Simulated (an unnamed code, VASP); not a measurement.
# ZnH: VASP beside the unnamed code

The input INCAR:

```
SYSTEM = ZnH
ALGO     = Fast           ! electronic algorithm
EDIFF    = 1E-7           ! SCF threshold, eV
EDIFFG   = -0.01          ! ionic threshold
ENCUT    = 600            ! plane-wave cutoff, eV
IBRION   = 2              ! ionic algorithm
ISIF     = 3              ! what is computed and relaxed
ISMEAR   = -1             ! smearing method
LASPH    = .True.         ! aspherical terms in the spheres
LCHARG   = .False.        ! write CHGCAR
LREAL    = .False.        ! projectors in reciprocal space
LWAVE    = .False.        ! write WAVECAR
NELM     = 100            ! most SCF steps
NSW      = 40             ! ionic steps
PREC     = Accurate       ! precision mode
PSTRESS  = 0            
SIGMA    = 0.05           ! smearing width, eV
```

The input KPOINTS:

```
k-points
0
Gamma
  10 10 10
  0 0 0
```

The input POSCAR:

```
ZnH
1.0
    0.0000000000      2.3347076100      2.3347076100
    2.3347076100      0.0000000000      2.3347076100
    2.3347076100      2.3347076100      0.0000000000
Zn H
1 1
Direct
    0.0000000000      0.0000000000      0.0000000000
    0.2500000000      0.2500000000      0.2500000000
```

input.yaml

```yaml
crystal:
  lattice:
    - [0.0, 2.33470761, 2.33470761]
    - [2.33470761, 0.0, 2.33470761]
    - [2.33470761, 2.33470761, 0.0]
  atoms:
    - { symbol: Zn, position: [0.0, 0.0, 0.0] }
    - { symbol: H, position: [0.25, 0.25, 0.25] }
hamiltonian:
  xc: lda
  pseudopotentials: { kind: paw }
kpoints:
  mp_grid: { grid: [10, 10, 10] }
scf:
  occupations: { method: fermi_dirac, width: 0.05 }
output:
  forces: true
  stress: true
  eigenvalues: true
relax:
  f_tol: 0.01
  max_steps: 40
  cell: { stress_tol: 0.05 }
```

The cell was built by a generator and needn't be a form met in nature.

Alike in both runs: task relaxation of cell and atoms; functional LDA; k mesh 10 × 10 × 10; occupations fermi-dirac, width 0.05 eV; no spin polarisation.

|  | VASP | unnamed code |
| --- | --- | --- |
| version | VASP 6.6.1 | unnamed code |
| potentials or method | VASP PAW LDA potentials, release 64 (Zn, H) | unnamed-code PAW |
| plane-wave cutoff (eV) | 600 | 420 |
| valence electrons in the cell | 13 | 13 |

VASP gave:

| Property | Result |
| --- | --- |
| gap on the k mesh at the Fermi level, each at its own relaxed structure (eV) | none |
| relaxed volume (Å³/atom) | 9.89 |
| relaxed cell length with the largest relative difference (Å) | 3.036 |
| energy change over the relaxation (meV/atom) | -106 |

Question: Which values does the unnamed code return?

Answer: gap on the k mesh at the Fermi level, each at its own relaxed structure (eV): none; relaxed volume (Å³/atom): 9.84; relaxed cell length with the largest relative difference (Å): 3.031; energy change over the relaxation (meV/atom): -109.

A gap of «none» marks a metal or a gap that the smearing closes.

Caveats: the volume moved by over 15 %; the plane-wave basis is chosen anew once the cell has moved, so the energies of steps on either side of that aren't comparable (unnamed code); the PAW data sets come from PBE, with cores solved anew for the run's functional, which leaves a small shift of forces and pressure (unnamed code).

How long it took:

|  | VASP | unnamed code |
| --- | --- | --- |
| wall time | not given | 6.7 s |
| run on | 1 core | 2 threads |
| processor | Intel Xeon Platinum 8259CL (Skylake/Cascade Lake) | Arm Neoverse V2 |
| launch command | `mpirun -np 1 vasp_std > vasp.out` | `dft run input.yaml --threads 2 --pin off --max-ram 5632MiB --backend cpu --events-out ev --progress --plain --runs-dir out` |

Each time is that of a single run on a host shared with other jobs, which can slow it. The unnamed code's time covers its whole relaxation, of 8 steps. The unnamed code was a development build. These times show the scale of the cost.
